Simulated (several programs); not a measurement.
BaO (h-MgO type) from semi-empirical methods to plane-wave DFT

BaO, h-MgO type, relaxed with r2SCAN in the unnamed code, was computed with several methods. It is hexagonal, P6_3/mmc (No. 194); a = 4.537 Å, c = 5.579 Å in the conventional setting, 24.86 Å³ an atom. Around Ba lie 5 O at 2.62–2.79 Å; around O lie 5 Ba at 2.62–2.79 Å. Note: simulated data, non-magnetic, for a generated structure that need not be the stable one.

Space group P6_3/mmc (No. 194). a = 4.537 Å, b = 4.537 Å, c = 5.579 Å, α = 90.00°, β = 90.00°, γ = 120.00°

| atom | site | symmetry | x | y | z |
| --- | --- | --- | --- | --- | --- |
| Ba | 2c | -6m2 | 0.3333 | 0.6667 | 0.2500 |
| O | 2d | -6m2 | 0.6667 | 0.3333 | 0.2500 |

Gaps and times are for a single point on this cell; volume and bulk modulus come from each method's own relaxation or energy curve at fixed shape, which is too stiff where a cell has free coordinates or axes. Times are rough, from shared hosts (Arm Neoverse V1). A dagger marks a closed or tiny gap in a crystal that DFT finds insulating: a failure of the method or a wrong SCF state. A double dagger marks a value from a curve with shape and coordinates held. PM6 (MOPAC), PM7 (MOPAC), GFN2-xTB (tblite) treat a cluster of cells at its zone centre, which samples few k points: where these miss a band edge, the gap comes out too large for that reason alone. Gaps from k meshes are read at a limited set of points (mesh, symmetry points, PBE's band edges), so each method's own least gap may be somewhat smaller. xTB and the PM methods were fitted mostly to molecules, and can miss a solid's gap by electronvolts. Minimal bases can be far off for gaps. Times of the plane-wave ladder aren't listed, since it ran on unlike processors and cards. GLLB-SC's gap includes the derivative discontinuity. G0W0 is at finite bands, cutoff and mesh. d marks a direct gap, i an indirect one (no mark: not told apart), a dash a value that wasn't computed or didn't pass its checks.

| method | kind | gap (eV) | own volume (Å³/atom) | bulk modulus (GPa) | atoms computed | processor time |
| --- | --- | --- | --- | --- | --- | --- |
| PBEsol | semilocal | – | 24.12 | – | 4 | – |
| light PBE (260 eV and a coarse mesh) | light plane-wave | 2.24 d | – | – | 4 | 0.96 s |
| PM7 (MOPAC) | semi-empirical | 0.00† | – | – | cluster | – |
| PBE | semilocal | 2.28 i | 25.20 | 56‡ | 4 | – |
| LDA | semilocal | 2.02 i | – | – | 4 | – |
| GFN2-xTB (tblite) | tight binding | 0.04† | – | – | cluster | – |
| r2SCAN | semilocal | 2.53 i | 24.86 | 61‡ | 4 | – |
| PBE/SZV (CP2K) | small basis | overlap 0.12† | – | – | 4 | – |
| PM6 (MOPAC) | semi-empirical | 2.68 | – | – | cluster | – |
| PBE/DZVP (CP2K) | small basis | 2.59 i | 26.01‡ | 56‡ | 4 | – |
| PBE+SOC | semilocal | 2.25 i | – | – | 4 | – |
| GLLB-SC (GPAW) | model potential | 5.18 | – | – | 4 | – |
| PBE0 | hybrid | 4.20 i | – | – | 4 | – |
| HSE06 | hybrid | 3.48 i | – | – | 4 | – |
| G0W0@PBE (120 eV screening cutoff) | many-body | 3.18 | – | – | 4 | – |

Against HSE06 (3.48 eV) and with closed or daggered gaps left aside, the nearest gap at the points sampled is that of G0W0@PBE (120 eV screening cutoff) (-0.30 eV) and the farthest that of GLLB-SC (GPAW) (+1.70 eV). HSE06 is only a yardstick of convenience, and nearness to it can be luck.

Volumes against r2SCAN's: PBEsol -3.0 %, PBE +1.3 %.

Runs without a result: GFN1-xTB (tblite) (single point), PBE/single zeta (GPAW) (single point, out of time).

Only the rows marked +SOC include spin-orbit coupling.
